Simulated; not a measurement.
Pressure against volume in Pr₄Hg

The structure comes from a generated guess, relaxed at this level; another structure or a mixture of phases may lie lower.

All numbers below come from an electronic-structure code, DFT PBE, scalar-relativistic, plane waves, PAW, and for the lanthanide a 4f-in-core norm-conserving potential. The final run on the 5-atom cell used 660 eV, a Γ-centred 12×12×4 mesh, 0.10 eV smearing and no spin polarisation.

```
Pr Hg
1.0
     3.76684    0.00000    0.00000
    -1.88342    3.26218    0.00000
     0.00000    0.00000   13.98459
Pr Hg
4 1
Direct
  0.33333 0.66667 0.82255
  0.33333 0.66667 0.39011
  0.66667 0.33333 0.17745
  0.66667 0.33333 0.60989
  0.00000 0.00000 0.00000
```

The cell was set to several volumes, with shape and atoms relaxed at each where symmetry leaves them free. Pressure is positive in compression, and energies count from the lowest row. No row has a gap on its mesh.

```
row  V (Å³/atom)  P (GPa)  ΔE (meV/atom)
  1       30.245     5.44           62.7
  2       31.276     3.78           33.3
  3       32.307        ?              ?
  4       33.338     1.09            3.2
  5       34.369     0.00            0.0
  6       35.400    -0.96            3.4
  7       36.431    -1.80           12.5
  8       37.806    -2.73           32.4
```

Task: Find B = −V·ΔP/ΔV from rows 4 and 6 and from rows 1 and 2, and from the two its slope B′ and its value B0 at zero pressure.

Result: Rows 4 and 6 give −(33.338 + 35.400)/2 × (-0.96 − (1.09))/(35.400 − 33.338) = 34.2 GPa at a mean pressure of 0.07 GPa. Rows 1 and 2 give −(30.245 + 31.276)/2 × (3.78 − (5.44))/(31.276 − 30.245) = 49.5 GPa at a mean pressure of 4.61 GPa. So B′ = (49.5 − 34.2)/(4.61 − (0.07)) = 3.37 and B0 = 34.2 − 3.37 × (0.07) = 34.0 GPa. A third-order Birch–Murnaghan fit to all the energies gives B0 = 34.2 GPa and B′ = 3.6.

Task: Estimate the pressure and energy of row 3.

Result: From row 5, V0 = 34.369 × (1 + (0.00)/34.0) = 34.369 Å³/atom. Murnaghan's form P = (B0/B′)·[(V0/V)^B′ − 1] gives (34.0/3.37) × [(34.369/32.307)^3.37 − 1] = 2.34 GPa; the computed pressure is 2.34 GPa, so the estimate is off by 0.00 GPa. The work of compression from row 4, with the mean of the two pressures, gives ΔE = 3.2 + (2.34 + 1.09)/2 × (33.338 − 32.307)/160.2 × 1000 = 14.2 meV/atom (1 eV/Å³ = 160.2 GPa); the computed value is 13.9 meV/atom.

These runs have no spin–orbit coupling, which can matter for Hg. All volumes keep the k mesh of the relaxed cell. A later test with randomly moved atoms came back to the same energy, though modes that don't fit the test's cell weren't probed.

The lanthanide is trivalent by construction, without f bands, f moments or other valences.

Wall time of the runs with 5 atoms in the input, where recorded: PBE fixed-volume relaxation (7 runs), 2.1 to 2.9 min each; PBE cell relaxation (2 runs), 44 s to 4 min each. They ran on one thread of Intel Xeon 6975P-C (Granite Rapids). Launch command: `dft run input.yaml --threads 1 --pin off --max-ram 2816MiB --backend cpu --events-out ev --progress --plain --runs-dir out`. Each time covers all that its run computed. The hosts were shared with other jobs. The program was a development build.
